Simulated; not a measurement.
A trial cell of HfS2, before relaxation:

```
Hf S
1.0
     1.83300    1.05828    5.61669
    -1.83300    1.05828    5.61669
     0.00000   -2.11657    5.61669
Hf S
1 2
Direct
  0.50000 0.50000 0.50000
  0.74372 0.74372 0.74372
  0.25628 0.25628 0.25628
```

Method: DFT PBE+D3(BJ), scalar-relativistic, plane waves, PAW. Cutoff 420 eV, Gaussian smearing, Γ-centred meshes. Cell and atoms relax first on a coarse mesh and then on a converged one. In between, the cell is made exact in the group found at 0.06 Å. The steps can't lower the symmetry of their start. No spin polarisation.

A guess keeps its type if space group and coordination stay and the shape of the cell changes little (axis ratios within about 15 %, angles within 6°); the volume may change.

Problem. Will the relaxed cell still be of the starting type?

Solution. It keeps its type. The symmetry stays R-3m (No. 166). The end has the cadmium chloride type. The volume per atom grows by 2.1 %, from 21.8 to 22.2 Å³. The shortest distance goes from 2.60 Å (Hf–S) to 2.54 Å (Hf–S). The ratio c/a of the conventional cell changes by a factor of 1.07. Counting neighbours within 15 % of an atom's shortest distance, the start has Hf 6, S 3 and the end Hf 6, S 3.

The zero of energy is the elements' standard structures at the same level; no fitted shifts are applied.

Problem. At what energy does it end?

Solution. −1.602 eV/atom. Whether it is stable depends on the other phases of the system, which aren't compared here.

The last run used a 9×9×9 mesh for its 3-atom cell and Gaussian smearing of 0.02 eV. These runs have no spin–orbit coupling, which can matter for Hf. A later test with randomly moved atoms came back to the same energy, though modes that don't fit the test's cell weren't probed.

Wall times with 3 atoms in the input, where recorded: PBE+D3(BJ) single point, 1.3 s; PBE+D3(BJ) cell relaxation (2 runs), 8.3 to 15 s each. They ran on one thread of Intel Xeon 6975P-C (Granite Rapids). Launch command: `dft run input.yaml --threads 1 --pin off --max-ram 2048MiB --backend cpu --events-out ev --progress --plain --runs-dir out`. This isn't a like-for-like benchmark. The hosts were shared, and the program was a development build.
